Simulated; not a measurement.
NaGdSe2 (NaFeO2-type structure): what the numbers say

Computed with an electronic-structure code (plane waves, PAW, 420 eV cutoff): PBE+U (U_eff = 6 eV on Gd 4f), scalar-relativistic, collinear spin, Γ-centred 6×6×6 mesh, 0.05 eV Gaussian smearing; PAW files: the program's generated set soft_2.

The cell came from substitution into a structure type; whether the compound takes it is for experiment to say.

The relaxed structure (symmetry read at 0.01 Å). The structure is trigonal, space group R-3m (No. 166). Conventional cell: a = 4.193 Å, b = 4.193 Å, c = 21.019 Å, α = 90.00°, β = 90.00°, γ = 120.00°. Na (site symmetry -3m) has 6 Se at 3.07 Å as nearest neighbours. Gd (site symmetry -3m) is surrounded by 6 Se at 2.91 Å. Se (site symmetry 3m) is surrounded by 3 Gd at 2.91 Å and 3 Na at 3.07 Å. (Shells end 15 % past the nearest neighbour.)

Problem. Should it be a metal or an insulator?

Solution. Formal charges Na⁺, Gd³⁺, Se²⁻ leave Gd³⁺ with an open 4f⁷ shell. A part-filled shell gives a gap only if something splits it: here on each such atom exchange fills one spin channel and leaves the other empty, so the half-filled shell acts almost as a closed one, and the gap is 1.58 eV.

Problem. What kind of gap is it?

Solution. It is indirect: 1.58 eV, against 2.45 eV for the smallest direct gap. Within 0.6 eV of the edges the projected states are 94 % Se 4p at the top of the valence band and 83 % Gd 5d at the bottom of the conduction band. Crossing the gap moves an electron from the anion's filled p shell to the metal's empty orbitals, as in polar semiconductors.

Problem. What moment should the f shell carry?

Solution. Hund's first rule gives Gd³⁺ with 7 f electrons 7 unpaired spins, a spin moment of 7 μB; the run has 7.01 μB on Gd (atomic spheres) and 7.04 f electrons on orthogonalised orbitals. The moment is close to the ion's, so in this run the shell is localised and nearly fully polarised.

Problem. What fixes the bond lengths?

Solution. Shannon's ionic radii give a check on the bond lengths: Na⁺ with 6 neighbours 1.02 Å + Se²⁻ 1.98 Å = 3.00 Å against a computed mean of 3.07 Å; Gd³⁺ with 6 neighbours 0.94 Å + Se²⁻ 1.98 Å = 2.92 Å against a computed mean of 2.91 Å. Sums and bonds agree within 3 %, so ion sizes set the bond lengths.

Problem. How ionic is it?

Solution. Bader charges against formal ones: Na +0.85 (+1), Gd +1.80 (+3), Se −1.32 (−2). The cations give up 66 % of the formal charge; Bader charges stay under formal ones because the anions' density reaches into the cations' basins.

Problem. How stiff is it, in energy terms?

Solution. B0·V0 = 36.2 GPa × 26.68 Å³ = 6.03 eV/atom sets the scale: near the minimum ΔE ≈ ½ B0 V0 x², with x = V/V0 − 1, and a pressure of 0.4 GPa squeezes the volume by about 1 %. At the ends of the curve: x = −5.5 % predicts 9.2 meV/atom and the run gives 10.2; x = +10.0 % predicts 30.1 meV/atom and the run gives 25.2. Compression costs more and expansion less than the parabola says, since the crystal stiffens as it shrinks; B0′ measures that.

All results together:

```
Volume                                       : 26.67 Å³/atom
Band gap                                     : 1.58 eV
Smallest direct gap                          : 2.45 eV (over both spins)
Magnetic state                               : ferromagnetic
Site spin moments                            : Gd 7.01 μB
Spin moment of the cell                      : 7.00 μB
Bader charges                                : Na 0.85; Gd 1.80; Se -1.32 e
f electrons (orthogonalised atomic orbitals) : Gd 7.04
Bulk modulus (Birch–Murnaghan)               : 36 GPa
Pressure derivative B0′                      : 4.6
```

For elements this heavy, spin–orbit coupling would shift levels and gaps; it isn't included here. The run wasn't fully tested for a lower electronic state. Site moments are of spin, integrated over atomic spheres.

Run times: 8 of the runs behind this (inputs of 4 atoms) took 39 to 51 s of wall time each (median 47 s), on 2 threads of Arm Neoverse V2. Launch command: `dft run input.yaml --threads 2 --pin off --max-ram 2662MiB --backend cpu --events-out ev --progress --plain --runs-dir out`. The hosts were shared with other jobs. The program was a development build.
